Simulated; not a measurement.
Two states of BaGd$_{2}$CoO$_{5}$

```xyz
9
Lattice="-0.0585 5.8371 0.0025 3.6955 -0.0376 0.0113 1.8010 2.8972 -5.7352" Properties=species:S:1:pos:R:3 pbc="T T T"
Ba    0.0067    5.8626   -0.1315
Gd    1.8802    6.0391   -3.4996
Gd    3.5127    2.8882   -2.3735
Co    1.6303    2.8404   -0.2833
O     5.3719    5.5371   -5.4521
O     2.0134    1.4520   -1.5998
O     1.8680    4.3671   -1.7516
O     3.6733    7.3122   -4.0933
O     3.7191    4.6464   -3.9526
```

The numbers come from plane-wave PAW DFT: PBE, 420 eV, 4×5×3 (shifted by 0.5, 0, 0 steps) k points, fermi-dirac occupations (width 0.1 eV). Nothing was relaxed.

State A: Gd2 up, Gd3 down, Co4 up (collinear spin). State B: Gd2 down, Gd3 down, Co4 up (collinear spin).

Task: Which state is lower, and how do they differ?

Result: State B is lower by 4.2 meV an atom at zero smearing. So small a gap isn't resolved on this mesh where a state is a metal.

| state | free energy (meV/atom) | largest moment in a small sphere (μB) | net moment (μB/cell) | gap on mesh (eV) | pressure (GPa) | largest force (eV/Å) |
| --- | --- | --- | --- | --- | --- | --- |
| A | 3.8 | 6.73 | 2.85 | 0.17 | 11.5 | 4.89 |
| B | 0.0 | 6.73 | 11.07 | 0.20 | 11.3 | 4.67 |

Origin: a strained cell with displaced atoms, so it need not be a known compound. Caveats: semilocal functionals often miss the gap of such magnets; the k mesh is coarse if the cell is a metal; atoms or cell far from equilibrium; the gap is not wide against the smearing; f shells without a U or exact exchange are poorly placed.

Of two timed runs behind this (inputs of 9 atoms), the shorter took 2 min of wall time and the longer 2.2 min, on 2 threads (processor not recorded). The program was a development build.
